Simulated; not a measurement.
K2ZrF6 — 91Zr nuclear quadrupole resonance

Cell: a refined structure from the COD whose atoms were relaxed with PBE, the cell held.

Space group C2/c (No. 15); a = 6.5665, b = 11.4444, c = 6.9420 Å, β = 90.57°.

```
site  Wyckoff  site symmetry       x       y       z
   K       8f              1  0.5191  0.8430  0.5021
  Zr       4e              2  0.5000  0.5486  0.7500
  F7       8f              1  0.2916  0.9866  0.7184
 F11       8f              1  0.6919  0.6949  0.7754
 F15       8f              1  0.4662  0.6001  0.0461
```

One atom of each set is listed; the run and its k-mesh use a cell of 18 atoms with edges of 6.60, 6.60, 6.94 Å.

Method: Kohn–Sham DFT, r2SCAN, plane waves and PAW, scalar-relativistic, 500 eV cutoff, Γ-centred 4×4×4 k-points, Fermi–Dirac smearing 0.02 eV.

91Zr: I = 5/2, Q = -176.0 mb (year-2017 value). Static lattice, zero field.

(1) Predict the zero-field 91Zr lines of each site.

Results:

(1) For I = 5/2 and η = 0 the lines are 3|C_Q|/20 and twice that; η pulls their ratio below 2. At large η the states mix, and weaker lines appear at sums of the main ones; lines under 5 % of the strongest are left out.

```csv
site,atoms,V_zz (10²¹ V/m²),C_Q (MHz),η,line frequencies (MHz)
Zr,2,9.81,-41.7,0.97,"10.9, 11.1, 21.9"
```

Without spin–orbit coupling (the program notes it for Zr) the gradients can shift by some per cent, and by up to a factor of two, as the program warns.

Run time: the run behind this (18 atoms in its input) needed 46 s of wall time on one thread of Intel Xeon 6975P-C (Granite Rapids). The command was `dft run input.yaml --threads 1 --pin off --max-ram 3072MiB --backend cpu --events-out ev --progress --plain --runs-dir out`. The host was shared, so the time is rough. The program was a development build.
